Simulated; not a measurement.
All numbers below come from DFT PBE, scalar-relativistic, plane waves, PAW. All cells share a 420 eV cutoff and Γ-centred k meshes spaced at most about 0.3 Å⁻¹ (about 0.25 or finer for metals, 2π included). No spin polarisation.

All energies are static (0 K, no zero-point motion).

Two relaxed structures of GeSb₂Te₄:

A.

```yaml
crystal:
  lattice:
    - [2.16287, 1.24874, 13.15517]
    - [-2.16287, 1.24874, 13.15517]
    - [0.00000, -2.49747, 13.15517]
  atoms:
    - { symbol: Ge, position: [0.00000, 0.00000, 0.00000] }
    - { symbol: Sb, position: [0.14077, 0.14077, 0.14077] }
    - { symbol: Sb, position: [0.85923, 0.85923, 0.85923] }
    - { symbol: Te, position: [0.43003, 0.43003, 0.43003] }
    - { symbol: Te, position: [0.56997, 0.56997, 0.56997] }
    - { symbol: Te, position: [0.29181, 0.29181, 0.29181] }
    - { symbol: Te, position: [0.70819, 0.70819, 0.70819] }
```

B.

```yaml
crystal:
  lattice:
    - [2.15413, 1.24369, 14.09883]
    - [-2.15413, 1.24369, 14.09883]
    - [0.00000, -2.48737, 14.09883]
  atoms:
    - { symbol: Ge, position: [0.00000, 0.00000, 0.00000] }
    - { symbol: Sb, position: [0.42139, 0.42139, 0.42139] }
    - { symbol: Sb, position: [0.57861, 0.57861, 0.57861] }
    - { symbol: Te, position: [0.12840, 0.12840, 0.12840] }
    - { symbol: Te, position: [0.29317, 0.29317, 0.29317] }
    - { symbol: Te, position: [0.70683, 0.70683, 0.70683] }
    - { symbol: Te, position: [0.87160, 0.87160, 0.87160] }
```

Question: Which would you expect to be lower, and how large is the difference?

Answer: B is lower, by 123 meV/atom. A has space group R-3m (No. 166), 30.5 Å³/atom and no gap on its mesh; B has space group R-3m (No. 166), 32.4 Å³/atom and a gap of 0.49 eV. Counting all near atoms (for each partner element, those within 1.25 times its shortest distance or 1.15 times the sum of covalent radii, where it is the nearest in units of that sum or under 1.3; a plus sign parts groups by distance over the sum of covalent radii; a slash parts the counts of unlike sites), A has Ge 6, Sb 6, Te 6/6+3 and B has Ge 6, Sb 6, Te 3/6. Origin: A, reached from a Materials Project cell; B, invented.

No dispersion correction is applied, so the spacing and binding between layers, chains or molecules are poorly described (R-3m at 32.4 Å³/atom), and this can change margins and order among such cells. Spin–orbit coupling, which can matter for Sb and Te, is left out. Kohn–Sham gaps at this level usually fall short of measured ones. The missing spin–orbit coupling can work the other way here. Cells relaxed within their symmetry can be saddle points.
